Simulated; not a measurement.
# GdN (rocksalt structure): what the numbers say

**The experiment.** The Crystallography Open Database holds a cell as deposited of cubic GdN (space group Fm-3m), temperature not stated (1963): a = 4.999 Å, 15.62 Å³/atom.

Method: PBE+U (U_eff = 6 eV on Gd 4f), scalar-relativistic; collinear spin; PAW, 420 eV, Γ-centred 10×10×10 mesh, 0.05 eV Gaussian smearing; PAW files: the program's generated set soft_2.

The start was a prototype's sites filled with these elements; the Crystallography Open Database holds the compound in this structure.

The relaxed structure (symmetry read at 0.01 Å). The structure is cubic, space group Fm-3m (No. 225). The conventional cell has a = 5.002 Å, b = 5.002 Å, c = 5.002 Å, α = 90.00°, β = 90.00°, γ = 90.00°. Gd (site symmetry m-3m) has 6 N at 2.50 Å as nearest neighbours. Around N (site symmetry m-3m) lie 6 Gd at 2.50 Å. (Neighbours are counted to 15 % beyond the shortest distance.)

**Question.** Should it be a metal or an insulator?

**Answer.** Formal charges Gd³⁺, N³⁻ leave Gd³⁺ with an open 4f⁷ shell. Exchange should fill one spin channel of a half-filled shell and leave an insulator, so a metal points to the functional or the structure. The run still finds no gap: within 0.1 eV of the Fermi level the projected states are 73 % N 2p, 25 % Gd 5d.

**Question.** What moment should the f shell carry?

**Answer.** Hund's first rule gives Gd³⁺ with 7 f electrons 7 unpaired spins, a spin moment of 7 μB; the run has 6.94 μB on Gd (atomic spheres) and 7.04 f electrons on orthogonalised orbitals. The moment is close to the ion's, so in this run the shell is localised and nearly fully polarised.

**Question.** How ionic is it?

**Answer.** Bader charges against formal ones: Gd +1.78 (+3), N −1.78 (−3). The cations give up 59 % of the formal charge; Bader charges stay under formal ones because the anions' density reaches into the cations' basins, the more so the higher the formal charge and the softer the anion.

**Question.** How stiff is it, in energy terms?

**Answer.** B0·V0 = 149.5 GPa × 15.64 Å³ = 14.60 eV/atom sets the scale: near the minimum ΔE ≈ ½ B0 V0 x², with x = V/V0 − 1, and a pressure of 1.5 GPa squeezes the volume by about 1 %. At the ends of the curve: x = −5.5 % predicts 22.0 meV/atom and the run gives 24.3; x = +10.0 % predicts 73.2 meV/atom and the run gives 61.9. The curve is steeper than the parabola on the compressed side and flatter on the expanded side: the bulk modulus rises with pressure.

All results together:

| Item | Value |
| --- | --- |
| Volume | 15.65 Å³/atom |
| Band gap | zero (metallic) |
| Density of states at the Fermi level | 0.03 states/(eV·atom) (so small a value isn't resolved on this mesh) |
| Magnetic state | ferromagnetic |
| Site spin moments | Gd 6.94; N -0.14 μB |
| Spin moment of the cell | 7.00 μB |
| Bader charges | Gd 1.78; N -1.78 e |
| f electrons (orthogonalised atomic orbitals) | Gd 7.04 |
| Bulk modulus (Birch–Murnaghan) | 150 GPa |
| Pressure derivative B0′ | 4.3 |

**Comparison.** The computed cell (5.002 Å, 15.65 Å³/atom) differs from the database's by +0.2 % in volume, about +0.1 % in length. Agreement this close is partly luck: the calculation is for a static lattice, the crystal has zero-point motion and thermal expansion.

These numbers lack spin–orbit coupling. The run wasn't fully tested for a lower electronic state. Site moments are of spin, integrated over atomic spheres.

Run times: 8 of the runs behind this (inputs of 2 atoms) took 1.4 to 5.1 s of wall time each (median 1.5 s), on 2 threads of AMD EPYC 9R45 (Zen 5). Launch command: `dft run input.yaml --threads 2 --pin off --max-ram 3072MiB --backend cpu --events-out ev --progress --plain --runs-dir out`. The hosts were shared, and the program was a development build.
